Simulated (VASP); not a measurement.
# Hf2S (P4/mmm) in VASP: reference runs

Reference runs on Hf2S: the cell as given.

Program: VASP 6.6.1. These are calculated values, not measurements. Logs are shortened: lines on timing, memory, paths and dates and some standing lists are left out, and cuts for length are marked.

## 1. The structure

The structure is tetragonal, space group P4/mmm (No. 123). Conventional cell: a = 3.725 Å, b = 3.725 Å, c = 5.257 Å, α = 90.00°, β = 90.00°, γ = 90.00°. Hf (site symmetry 4/mmm) has 2 Hf at 2.63 Å as nearest neighbours. Around Hf (site symmetry 4/mmm) lie 2 Hf at 2.63 Å and 4 S at 2.63 Å. S (site symmetry 4/mmm) is surrounded by 4 Hf at 2.63 Å.

The cell was built by a generator and needn't be a form met in nature.

## 2. Single point, PBE

File INCAR:

```
SYSTEM = Hf2S
PREC = Accurate
ENCUT = 520
EDIFF = 1E-7
ISMEAR = -1
SIGMA = 0.05
LREAL = .False.
LASPH = .True.
NELM = 100
ALGO = Normal
ISIF = 2
LWAVE = .False.
LCHARG = .False.
GGA = PE
NBANDS = 20
```

File KPOINTS:

```
regular mesh
0
Gamma
  7 7 5
  0 0 0
```

File POSCAR:

```
Hf2S
1.0
    3.7249087300      0.0000000000      0.0000000000
    0.0000000000      3.7249087300      0.0000000000
    0.0000000000      0.0000000000      5.2570530500
Hf S
2 1
Direct
    0.5000000000      0.5000000000      0.0000000000
    0.5000000000      0.5000000000      0.5000000000
    0.0000000000      0.0000000000      0.5000000000
```

Potentials or basis: VASP PAW PBE potentials, release 64 (Hf_pv, S).

The run is started by

```sh
> cat potpaw_PBE.64/Hf_pv/POTCAR potpaw_PBE.64/S/POTCAR > POTCAR
> mpirun -np 1 vasp_std > vasp.out
```

OUTCAR:

```text
SYSTEM = Hf2S
   PREC = Accurate
   ENCUT = 520
   EDIFF = 1E-7
   ISMEAR = -1
   LREAL = .False.
   LASPH = .True.
   NELM = 100
   ISIF = 2
   GGA = PE

 ion  position               nearest neighbor table
   1  0.500  0.500  0.000-   2 2.63   2 2.63
   2  0.500  0.500  0.500-   1 2.63   1 2.63   3 2.63   3 2.63   3 2.63   3 2.63
   3  0.000  0.000  0.500-   2 2.63   2 2.63   2 2.63   2 2.63

  LATTYP: Found a simple tetragonal cell.
 ALAT       =     3.7249087300
 C/A-ratio  =     1.4113239897

  Lattice vectors:

 A1 = (   3.7249087300,   0.0000000000,   0.0000000000)
 A2 = (   0.0000000000,   3.7249087300,   0.0000000000)
 A3 = (   0.0000000000,   0.0000000000,   5.2570530500)

Analysis of symmetry for initial positions (statically):
=====================================================================
 Subroutine PRICEL returns:
 Original cell was already a primitive cell.

 Routine SETGRP: Setting up the symmetry group for a
 simple tetragonal supercell.

 Subroutine GETGRP returns: Found 16 space group operations
 (whereof 16 operations were pure point group operations)
 out of a pool of 16 trial point group operations.

The static configuration has the point symmetry D_4h.

Analysis of symmetry for dynamics (positions and initial velocities):
=====================================================================
 Subroutine PRICEL returns:
 Original cell was already a primitive cell.

 Routine SETGRP: Setting up the symmetry group for a
 simple tetragonal supercell.

 Subroutine GETGRP returns: Found 16 space group operations
 (whereof 16 operations were pure point group operations)
 out of a pool of 16 trial point group operations.

The dynamic configuration has the point symmetry D_4h.

 Subroutine INISYM returns: Found 16 space group operations
 (whereof 16 operations are pure point group operations),
 and found     1 'primitive' translations

----------------------------------------------------------------------------------------

                                     Primitive cell

  volume of cell :      72.9413

  direct lattice vectors                    reciprocal lattice vectors
     3.724908730  0.000000000  0.000000000     0.268462954  0.000000000  0.000000000
     0.000000000  3.724908730  0.000000000     0.000000000  0.268462954  0.000000000
     0.000000000  0.000000000  5.257053050     0.000000000  0.000000000  0.190220641

  length of vectors
     3.724908730  3.724908730  5.257053050     0.268462954  0.268462954  0.190220641

  position of ions in fractional coordinates (direct lattice)
     0.500000000  0.500000000  0.000000000
     0.500000000  0.500000000  0.500000000
     0.000000000  0.000000000  0.500000000

  ion indices of the primitive-cell ions
   primitive index   ion index
                 1           1
                 2           2
                 3           3

----------------------------------------------------------------------------------------

 KPOINTS: regular mesh

Automatic generation of k-mesh.
 Grid dimensions read from file:
 generate k-points for:    7    7    5

 Generating k-lattice:

  Cartesian coordinates                     Fractional coordinates (reciprocal lattice)
     0.038351851  0.000000000  0.000000000     0.142857143  0.000000000  0.000000000
     0.000000000  0.038351851  0.000000000     0.000000000  0.142857143  0.000000000
     0.000000000  0.000000000  0.038044128     0.000000000  0.000000000  0.200000000

  Length of vectors
     0.038351851  0.038351851  0.038044128

  Shift w.r.t. Gamma in fractional coordinates (k-lattice)
     0.000000000  0.000000000  0.000000000

 Subroutine IBZKPT returns following result:
 ===========================================

 Found     30 irreducible k-points:

 Following reciprocal coordinates:
            Coordinates               Weight
  0.000000  0.000000  0.000000      1.000000
  0.142857  0.000000  0.000000      4.000000
  0.285714  0.000000  0.000000      4.000000
  0.428571  0.000000  0.000000      4.000000
  0.142857  0.142857  0.000000      4.000000
  0.285714  0.142857  0.000000      8.000000
[... 16 lines left out ...]
  0.285714  0.000000  0.400000      8.000000
  0.428571  0.000000  0.400000      8.000000
 [... further k-points ...]
   k-points           NKPTS =     30   k-points in BZ     NKDIM =     30   number of bands    NBANDS=     20
   number of dos      NEDOS =    301   number of ions     NIONS =      3
   total plane-waves  NPLWV =  31360
   dimension x,y,z NGX =    28 NGY =   28 NGZ =   40
   dimension x,y,z NGXF=    56 NGYF=   56 NGZF=   80
   ions per type =               2   1
   NGX,Y,Z   is equivalent  to a cutoff of  12.50, 12.50, 12.65 a.u.
   NGXF,Y,Z  is equivalent  to a cutoff of  24.99, 24.99, 25.30 a.u.
 SYSTEM =  Hf2S
   PREC   = accura    normal or accurate (medium, high low for compatibility)
   ISTART =      0    job   : 0-new  1-cont  2-samecut
   ICHARG =      2    charge: 1-file 2-atom 10-const
   ISPIN  =      1    spin polarized calculation?
   LNONCOLLINEAR =      F non collinear calculations
   LSORBIT =      F    spin-orbit coupling
   LASPH  =      T    aspherical Exc in radial PAW
   ENCUT  =  520.0 eV  38.22 Ry    6.18 a.u.   6.93  6.93  9.77*2*pi/ulx,y,z
   NELM   =    100;   NELMIN=  2; NELMDL= -5     # of ELM steps
   EDIFF  = 0.1E-06   stopping-criterion for ELM
   LREAL  =      F    real-space projection
   EDIFFG = 0.1E-05   stopping-criterion for IOM
   NSW    =      0    number of steps for IOM
   IBRION =     -1    ionic relax: 0-MD 1-quasi-New 2-CG
   NFREE  =      0    steps in history (QN), initial steepest desc. (CG)
   ISIF   =      2    stress and relaxation
   ISYM   =      2    0-nonsym 1-usesym 2-fastsym
   POTIM  = 0.5000    time-step for ionic-motion
   TEBEG  =    0.0;   TEEND  =   0.0 temperature during run
   PSTRESS=    0.0 pullay stress
   NELECT =      26.0000    total number of electrons
   NUPDOWN=      -1.0000    fix difference up-down
   EMIN   =  10.00;   EMAX   =-10.00  energy-range for DOS
   EFERMI =   0.00;   METHOD = LEGACY
   ISMEAR =    -1;   SIGMA  =   0.05  broadening in eV -4-tet -1-fermi 0-gaus
   EFERMI_NEDOS =   21; number of points for ismear=-14 and -15
   IALGO  =     38    algorithm
   IMIX   =      4    mixing-type and parameters
     AMIX     =   0.40;   BMIX     =  1.00
     AMIX_MAG =   1.60;   BMIX_MAG =  1.00
  volume/ion in A,a.u.               =      24.31       164.08
  Fermi-wavevector in a.u.,A,eV,Ry     =   1.160757  2.193513 18.331910  1.347357
  Thomas-Fermi vector in A             =   2.297336
   LORBIT       =      0    0 simple, 1 ext, 2 COOP (PROOUT), +10 PAW based schemes
   GGA     = PE    functional components
   LHFCALC =     F    Hartree Fock is set to
   AEXX    =    0.0000 exact exchange contribution
   IVDW    =     0    specifies the selected vdW correction
   LEPSILON=     F    determine dielectric tensor
   LRPA    =     F    only Hartree local field effects (RPA)
 non-spin polarized calculation
  energy-cutoff  :      520.00
  volume of cell :       72.94
 maximum number of plane-waves:      1978
 NGX is ok and might be reduce to    28
   NGX = 13   NGY = 13   NGZ = 19

 number of electron      25.9999997 magnetization

 Free energy of the ion-electron system (eV)
  ---------------------------------------------------
  ext. energy  EPLUGINS =         0.00000000
  ---------------------------------------------------
  free energy    TOTEN  =       -22.55172652 eV

  energy without entropy =      -22.51099364  energy(sigma->0) =      -22.53136008

 E-fermi :   4.4814     XC(G=0): -10.1528

 val. band max:        4.4799655948   @ k =   0.4286   0.1429   0.2000
 cond. band min:       4.4813809606   @ k =   0.1429   0.1429   0.4000
 fundamental gap:      0.0014153658
 Fermi energy:         4.4813775884

 k-point     1 :       0.0000    0.0000    0.0000
  band No.  band energies     occupation
      1     -27.5209      2.00000
      2     -26.8275      2.00000
      3     -26.8275      2.00000
      4     -26.4267      2.00000
      5     -26.4267      2.00000
      6     -25.4465      2.00000
[... 12 lines left out ...]
     19       7.6746      0.00000
     20       9.8773      0.00000

 k-point     2 :       0.1429    0.0000    0.0000
  band No.  band energies     occupation
      1     -27.5189      2.00000
      2     -26.8433      2.00000
      3     -26.8261      2.00000
      4     -26.4459      2.00000
      5     -26.4245      2.00000
      6     -25.4457      2.00000
[... 12 lines left out ...]
     19       7.6902      0.00000
     20       9.2466      0.00000

 k-point     3 :       0.2857    0.0000    0.0000
  band No.  band energies     occupation
      1     -27.5144      2.00000
      2     -26.8788      2.00000
      3     -26.8232      2.00000
      4     -26.4885      2.00000
      5     -26.4196      2.00000
      6     -25.4440      2.00000
[... 12 lines left out ...]
     19       8.3381      0.00000
     20       9.3894      0.00000

 k-point     4 :       0.4286    0.0000    0.0000
  band No.  band energies     occupation
      1     -27.5108      2.00000
      2     -26.9073      2.00000
      3     -26.8208      2.00000
      4     -26.5220      2.00000
      5     -26.4157      2.00000
      6     -25.4426      2.00000
[... 12 lines left out ...]
     19       8.5548      0.00000
     20       9.6870      0.00000

 k-point     5 :       0.1429    0.1429    0.0000
  band No.  band energies     occupation
      1     -27.5169      2.00000
      2     -26.8424      2.00000
      3     -26.8412      2.00000
      4     -26.4451      2.00000
      5     -26.4416      2.00000
      6     -25.4450      2.00000
[... 12 lines left out ...]
     19       8.9957      0.00000
     20       8.9960      0.00000
[... 353 lines left out ...]
      6     -26.1815      2.00000
[... 12 lines left out ...]
     19       7.0775      0.00000
     20       7.0956      0.00000

 k-point    22 :       0.1429    0.0000    0.4000
  band No.  band energies     occupation
      1     -26.9004      2.00000
      2     -26.8040      2.00000
      3     -26.7888      2.00000
      4     -26.4882      2.00000
      5     -26.4649      2.00000
      6     -26.1801      2.00000
[... 12 lines left out ...]
     19       7.0281      0.00000
     20       7.3005      0.00000

 k-point    23 :       0.2857    0.0000    0.4000
  band No.  band energies     occupation
      1     -26.8968      2.00000
      2     -26.8357      2.00000
      3     -26.7863      2.00000
      4     -26.5348      2.00000
      5     -26.4595      2.00000
      6     -26.1769      2.00000
[... 12 lines left out ...]
     19       7.0079      0.00000
     20       7.3818      0.00000

 k-point    24 :       0.4286    0.0000    0.4000
  band No.  band energies     occupation
      1     -26.8939      2.00000
      2     -26.8610      2.00000
      3     -26.7843      2.00000
      4     -26.5717      2.00000
      5     -26.4551      2.00000
      6     -26.1744      2.00000
[... 12 lines left out ...]
     19       7.1366      0.00000
     20       7.5877      0.00000

 [... further k-points ...]

------------------------ aborting loop because EDIFF is reached ----------------------------------------

  FORCE on cell =-STRESS in cart. coord.  units (eV):
  Direction    XX          YY          ZZ          XY          YZ          ZX
  --------------------------------------------------------------------------------------
  -------------------------------------------------------------------------------------
  Total       -5.1548276     -5.1548276      6.9876457      0.0000000      0.0000000      0.0000000
  in kB     -113.2272864   -113.2272864    153.4856668      0.0000000      0.0000000      0.0000000
  external PRESSURE =     -24.3229687 kB  Pullay stress =       0.0000000 kB

 VOLUME and BASIS-vectors are now :
 -----------------------------------------------------------------------------
  energy-cutoff  :      520.00
  volume of cell :       72.94
      direct lattice vectors                 reciprocal lattice vectors
     3.724908730  0.000000000  0.000000000     0.268462954  0.000000000  0.000000000
     0.000000000  3.724908730  0.000000000     0.000000000  0.268462954  0.000000000
     0.000000000  0.000000000  5.257053050     0.000000000  0.000000000  0.190220641

 POSITION                                       TOTAL-FORCE (eV/Angst)
 -----------------------------------------------------------------------------------
      1.86245      1.86245      0.00000         0.000000      0.000000      0.000000
      1.86245      1.86245      2.62853         0.000000      0.000000      0.000000
      0.00000      0.00000      2.62853         0.000000      0.000000      0.000000
 -----------------------------------------------------------------------------------
    total drift:                                0.000000      0.000000      0.000000

  FREE ENERGIE OF THE ION-ELECTRON SYSTEM (eV)
  ---------------------------------------------------
  free  energy   TOTEN  =       -22.5517265183 eV

  energy  without entropy=      -22.5109936401  energy(sigma->0) =      -22.53136008
```

Wall time 26 s (1 thread of Intel Xeon Platinum 8488C (Sapphire Rapids), shared host); peak memory 0.19 GiB.

Results:

- Free energy: -22.5517 eV
- Pressure: -2.4 GPa
- Band gap on the k mesh: none (metal or under the smearing width)
